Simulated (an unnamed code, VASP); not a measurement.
## One calculation of CaB12, two programs

INCAR

```
  PREC = Accurate
  ENCUT = 520
  EDIFF = 1E-6
  ISMEAR = 0
  SIGMA = 0.1
  LREAL = F
  LASPH = T
  NELM = 100
  ALGO = Normal
  ISIF = 2
  LWAVE = F
  LCHARG = T
  GGA = PE
  LELF = T
  LVHAR = T
  NBANDS = 35
```

Contents of KPOINTS:

```
regular mesh
0
Gamma
  6 6 6
```

The input POSCAR:

```
CaB12
1.0
   -2.4826100800      2.4826100800      2.4826100800
    2.4826100800     -2.4826100800      2.4826100800
    2.4826100800      2.4826100800     -2.4826100800
Ca B
1 12
Direct
    0.0000000000      0.0000000000      0.0000000000
    0.5570292200      0.7785146100      0.7785146100
    0.0000000000      0.7785146100      0.2214853900
    0.0000000000      0.2214853900      0.7785146100
    0.4429707800      0.2214853900      0.2214853900
    0.7785146100      0.5570292200      0.7785146100
    0.2214853900      0.0000000000      0.7785146100
    0.7785146100      0.0000000000      0.2214853900
    0.2214853900      0.4429707800      0.2214853900
    0.7785146100      0.7785146100      0.5570292200
    0.7785146100      0.2214853900      0.0000000000
    0.2214853900      0.7785146100      0.0000000000
    0.2214853900      0.2214853900      0.4429707800
```

Input for the unnamed code:

```yaml
crystal:
  lattice:
    - [-2.48261008, 2.48261008, 2.48261008]
    - [2.48261008, -2.48261008, 2.48261008]
    - [2.48261008, 2.48261008, -2.48261008]
  atoms:
    - { symbol: Ca, position: [0.0, 0.0, 0.0] }
    - { symbol: B, position: [0.55702922, 0.77851461, 0.77851461] }
    - { symbol: B, position: [0.0, 0.77851461, 0.22148539] }
    - { symbol: B, position: [0.0, 0.22148539, 0.77851461] }
    - { symbol: B, position: [0.44297078, 0.22148539, 0.22148539] }
    - { symbol: B, position: [0.77851461, 0.55702922, 0.77851461] }
    - { symbol: B, position: [0.22148539, 0.0, 0.77851461] }
    - { symbol: B, position: [0.77851461, 0.0, 0.22148539] }
    - { symbol: B, position: [0.22148539, 0.44297078, 0.22148539] }
    - { symbol: B, position: [0.77851461, 0.77851461, 0.55702922] }
    - { symbol: B, position: [0.77851461, 0.22148539, 0.0] }
    - { symbol: B, position: [0.22148539, 0.77851461, 0.0] }
    - { symbol: B, position: [0.22148539, 0.22148539, 0.44297078] }
basis:
  ecutwfc: 420
kpoints:
  mp_grid: { grid: [6, 6, 6] }
hamiltonian:
  xc: pbe
scf:
  occupations: { method: gaussian, width: 0.1 }
  lower_state_search: "off"
output:
  forces: true
  stress: true
  eigenvalues: true
```

Alike in both runs: task single point; functional PBE; k mesh 6 × 6 × 6; occupations gaussian, width 0.1 eV; no spin polarisation.

```csv
,VASP,unnamed code
version,VASP 6.6.1,unnamed code
potentials or method,"VASP PAW PBE potentials, release 64 (Ca_sv, B)","scalar-relativistic, plane waves, PAW"
plane-wave cutoff (eV),520,420
valence electrons in the cell,46,46
```

|  | VASP | unnamed code | unnamed code less VASP |
| --- | --- | --- | --- |
| gap on the k mesh at the Fermi level (eV) | none | none | - |
| rms of the force components (eV/Å) | 10.944 | 10.444 | -0.4992 |

Atom by atom the forces differ by 0.499 eV/Å (rms over components). A gap of «none» marks a metal or a gap that the smearing closes. With one functional, cell and mesh, what is left measures potentials, basis and numerics.

Caveats: forces of over 1 eV/Å show positions far from the minimum, so gaps and moduli don't describe the material at rest.

Time and hardware:

- unnamed code: 4.7 s of wall time on 1 thread of an Intel Xeon Platinum 8488C (Sapphire Rapids), started by `dft run input.yaml --threads 1 --pin off --max-ram 2048MiB --backend cpu --events-out ev --progress --plain --runs-dir out`.

Each run was timed once on a shared host, so it is rough. A run may also have computed things that aren't shown. The unnamed code was a development build. These times show the scale of the cost.
